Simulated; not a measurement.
A strain series on BaO (CsCl type): uniaxial along [111], other directions held

BaO in the CsCl-type structure, relaxed with r2SCAN, then strained (uniaxial along [111], other directions held; changes of length per length, axes as in the cell below) with the atoms relaxed again within the symmetry that is left. The symmetry is Pm-3m (No. 221, cubic); conventional cell a = 3.319 Å, 18.28 Å³ an atom. Around Ba lie 8 O at 2.87 Å; around O lie 8 Ba at 2.87 Å. Note: simulated data, non-magnetic, for a generated structure that need not be the stable one.

```yaml
crystal:
  lattice:
    - [3.31891, 0.00000, 0.00000]
    - [0.00000, 3.31891, 0.00000]
    - [0.00000, 0.00000, 3.31891]
  atoms:
    - { symbol: Ba, position: [0.00000, 0.00000, 0.00000] }
    - { symbol: O, position: [0.50000, 0.50000, 0.50000] }
```

Gaps are the least over each mesh (PBE 8×8×8, r2SCAN 8×8×8, HSE06 6×6×6 when unstrained) and the special points, which keep their unstrained names; stress is the change from the unstrained cell, compression positive.

```csv
strain (%),"gap, PBE (eV)","gap, r2SCAN (eV)","gap, HSE06 (eV)","edges, HSE06","stress along the strain, r2SCAN (GPa)","energy rise, r2SCAN (meV/atom)"
-5.56,1.717,2.147,3.057,Γ,+7.30,20.2
0.0,1.858,2.275,3.175,Γ,0.00,0.0
+3.95,1.880,2.288,3.194,Γ,-2.53,6.3
+5.17,1.895,2.300,3.208,Γ,-3.04,10.2
+5.44,1.899,2.303,3.212,Γ,-3.14,11.1
```

Between zero and the nearest strains the slope of the HSE06 gap against strain is +0.021 eV per percent for negative and +0.005 for positive strain.

Spin-orbit coupling is left out.

The meshes of the hybrids are coarse, so their gaps aren't converged to the digits shown.

Cost: 18 timed runs behind this (inputs of 2 atoms) took 0.88 s to 2.5 min of wall time each (median 5.6 s), on 2 to 4 threads of Arm Neoverse N1 (where recorded). Of these: PBE single point (4 runs), 0.88 to 1.6 s each on 4 threads; PBE band structure, 4.6 s on 2 threads; PBE relaxation, 20 s on 2 threads; HSE06 single point (5 runs), 26 s to 2.5 min each on 2 to 4 threads. The times give a sense of scale, and aren't a controlled comparison. Some hosts were shared with other jobs. The program was a development build.
